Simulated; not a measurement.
# ScSbS3: competing structures

Theory: DFT PBE, scalar-relativistic, plane waves, PAW. All cells share a 420 eV cutoff and Γ-centred k meshes spaced at most about 0.3 Å⁻¹ (about 0.25 or finer for metals, 2π included). Spin is collinear in cells that carry moments; the others ran without spin or lost their moments.

Formation energies are uncorrected and refer to the elements' standard structures at the same level.

All energies are static (0 K, no zero-point motion). Only the structures computed here compete, so a lower one can exist. Weakly bound directions are ill-defined at this level, which has no dispersion term (Cm, P4mm, P6mm), and this can change margins and order among such cells. These runs have no spin–orbit coupling, which can matter for Sb. Kohn–Sham gaps at this level usually fall short of measured ones. The missing spin–orbit coupling can work the other way here. The reference form of S is held partly by dispersion forces, which this level lacks. Another magnetic order may lie lower.

Invented guesses were relaxed alike, and ends that match in structure, energy and magnetic state were merged. ΔE counts from the first row. Coordination counts S atoms around Sb and Sc (those within 1.25 times the shortest such distance or 1.15 times the sum of covalent radii, 1.27 where that leaves under three; a plus sign parts nearer from farther groups; the shortest distance is added where it exceeds 1.18 times the sum of covalent radii). The ends were matched against large subsets of the Crystallography Open Database and the Materials Project, so a missing match doesn't prove that a structure is unreported.

| # | reached from | type and space group | atoms | Å³/atom | coordination | ΔE (meV/atom) | gap on mesh (eV) | moments | in databases |
| --- | --- | --- | --- | --- | --- | --- | --- | --- | --- |
| 1 | a relaxed cell, shaken at random and relaxed again | Cm (No. 8) | 5 | 24.4 | Sc 3+3, Sb 3+3 | 0 | 0.82 | none | no match |
| 2 | GaNi3As type (P-6m2) | P-6m2 (No. 187) | 5 | 23.3 | Sc 3, Sb 6 | 329 | 0.42 | none | no match |
| 3 | LaWN3 type (P4mm) | P4mm (No. 99) | 5 | 27.9 | Sc 4, Sb 1+4 | 346 | 0.58 | none | no match |
| 4 | random cell | P6mm (No. 183) | 5 | 29.5 | Sc 7, Sb 1 | 656 | 0.00 | none | no match |
| 5 | random cell | P4/mmm (No. 123) | 5 | 27.7 | Sc 4, Sb 2 | 880 | 0.00 | parallel, 0.4 μB | no match |
| 6 | SrAlO3 type (Pm-3m) | cubic perovskite, Pm-3m (No. 221) | 5 | 24.7 | Sc 12 from 3.5 Å, Sb 6 | 917 | 0.00 | parallel, 0.5 μB | no match |
| 7 | random cell | P4/mmm (No. 123) | 5 | 30.7 | Sc 8 from 3.9 Å, Sb 2 | 1201 | 0.00 | none | no match |

The lowest: Space group Cm (No. 8), monoclinic, a = 6.540 Å, b = 3.777 Å, c = 9.877 Å, β = 90.3°. Sc has 3 S at 2.50 Å and 3 S at 2.73 Å; Sb is surrounded by 3 S at 2.67 Å and 3 S at 2.99 Å; around S on its first site lie 3 Sc at 2.73 Å and 3 Sb at 2.99 Å; S on its second site is surrounded by 3 Sb at 2.67 Å; S on its third site has 3 Sc at 2.50 Å. Its energy over the elements is −0.968 eV/atom. Whether it is stable depends on the other phases of the system, which aren't compared here. An observed structure of this formula, if there is one, may be missing.

```
Sc Sb S
1.0
     3.27012   -1.88856    0.00000
     3.27012    1.88856    0.00000
    -0.04446    0.00000    9.87654
Sc Sb S
1 1 3
Direct
  0.33090 0.33090 0.61046
  0.66699 0.66699 0.98495
  0.99870 0.99870 0.77727
  0.00129 0.00129 0.14052
  0.66341 0.66341 0.48680
```

The second: Space group P-6m2 (No. 187), hexagonal, a = 4.119 Å, c = 7.926 Å. Around Sc lie 3 S at 2.38 Å and 6 S at 3.34 Å; Sb is surrounded by 6 S at 2.87 Å; S on a site of symmetry 3m is surrounded by 3 Sb at 2.87 Å, 4 S at 3.23–3.34 Å and 3 Sc at 3.34 Å; S on a site of symmetry -6m2 has 3 Sc at 2.38 Å and 6 S at 3.34 Å. Counting S atoms around Sb and Sc, the first has Sc 3+3, Sb 3+3 and the second has Sc 3, Sb 6. Shaken at random and relaxed again, row 2 falls into row 1, 0.33 eV/atom lower, so it is a saddle point or a shallow minimum. Cells without such a test can be saddle points.

```
CELL_PARAMETERS angstrom
4.11879 0.00000 0.00000
-2.05939 3.56698 0.00000
0.00000 0.00000 7.92585
ATOMIC_POSITIONS crystal
Sc 0.00000 0.00000 0.50000
Sb 0.33333 0.66667 0.00000
S 0.66667 0.33333 0.79637
S 0.66667 0.33333 0.20363
S 0.33333 0.66667 0.50000
```

Some structure types and database cells were kept out of the candidates from the start, so a known form may be missing.
